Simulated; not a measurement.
# Trial structures of GaB2As3: starts and ends

The calculation used an electronic-structure code, DFT PBE, scalar-relativistic, plane waves, PAW. All cells share a 420 eV cutoff and Γ-centred k meshes spaced at most about 0.3 Å⁻¹ (about 0.25 or finer for metals, 2π included). No spin polarisation in the final relaxations.

Each guess was relaxed in cell and atoms at zero pressure, within the symmetry of its start. All energies are static (0 K, no zero-point motion). Coordination counts As atoms around B and Ga (those within 1.25 times the shortest such distance or 1.15 times the sum of covalent radii, 1.27 where that leaves under three; a plus sign parts nearer from farther groups; the shortest distance is added where it exceeds 1.18 times the sum of covalent radii; a slash parts the counts of unlike sites).

```
guess      made from  start group  V start (Å³/atom)  end group  V end (Å³/atom)  coordination at the end  gap on mesh (eV)  E over the lowest end (meV/atom)
    1  SrAl2Pt3 type       P6/mmm               17.3     P6/mmm             16.0    Ga 12 from 3.4 Å, B 6                 0                               334
    2  Li3GdBi2 type        P-3m1               19.7          ?                ?                        ?                 ?                                 ?
    3    random cell         P4mm               17.5       P4mm             17.7   Ga 4 from 2.9 Å, B 4/5                 0                                 0
    4  Zr2CuSb3 type        P-4m2               17.4      P-4m2             18.1              Ga 4, B 1+4                 0                               350
    5    random cell         P6mm               17.2       P6mm             17.1              Ga 1+6, B 1                 0                               510
```

Guess 2 as it starts:

```
Ga B As
1.0
     4.42451    0.00000    0.00000
    -2.21226    3.83174    0.00000
     0.00000    0.00000    6.97448
Ga B As
1 2 3
Direct
  0.00000 0.00000 0.00000
  0.66667 0.33333 0.24834
  0.33333 0.66667 0.75166
  0.00000 0.00000 0.50000
  0.66667 0.33333 0.64932
  0.33333 0.66667 0.35068
```

Question: Fill in the missing row: what does this guess relax into, and where does it rank?

Answer: It ends in space group P-3m1 (No. 164), with a = 4.298 Å, c = 6.258 Å, 16.7 Å³/atom and no gap. It lies 0.48 eV/atom over the lowest end, above guess 4 and below guess 5. The shortest distance is 2.16 Å (B–As) in this end and 2.06 Å (B–As) in the lowest (guess 3).

```cif
data_structure
_symmetry_space_group_name_H-M 'P 1'
_symmetry_Int_Tables_number 1
_cell_length_a 4.2980
_cell_length_b 4.2980
_cell_length_c 6.2583
_cell_angle_alpha 90.000
_cell_angle_beta 90.000
_cell_angle_gamma 120.000
_cell_volume 100.12
loop_
_atom_site_label
_atom_site_type_symbol
_atom_site_fract_x
_atom_site_fract_y
_atom_site_fract_z
_atom_site_occupancy
Ga1 Ga 0.00000 0.00000 0.00000 1
B1 B 0.66667 0.33333 0.36582 1
B2 B 0.33333 0.66667 0.63418 1
As1 As 0.00000 0.00000 0.50000 1
As2 As 0.66667 0.33333 0.71171 1
As3 As 0.33333 0.66667 0.28829 1
```

Formation energies are uncorrected and refer to the elements' standard structures at the same level.

Question: Is the lowest end bound against the elements?

Answer: No: its formation energy is +0.48 eV/atom. It can't be a ground state, since the elements alone are lower.

Weakly bound directions are ill-defined at this level, which has no dispersion term (P-4m2, P6mm), and this can change margins and order among such cells. The reference form of As is held partly by dispersion forces, which this level lacks. Cells relaxed within their symmetry can be saddle points. A lower structure may well exist outside this small set. Some candidate types were left out of the draw beforehand, so a known form may be missing.

Run times: 5 of the runs behind this (PBE cell relaxation; inputs of 6 atoms) needed 55 s to 4.9 min of wall time each (median 3.1 min), on one thread of Arm Neoverse V2. Launch command: `dft run input.yaml --threads 1 --pin off --max-ram 2560MiB --backend cpu --events-out ev --progress --plain --runs-dir out`. The hosts were shared, so the times are rough. The program was a development build.
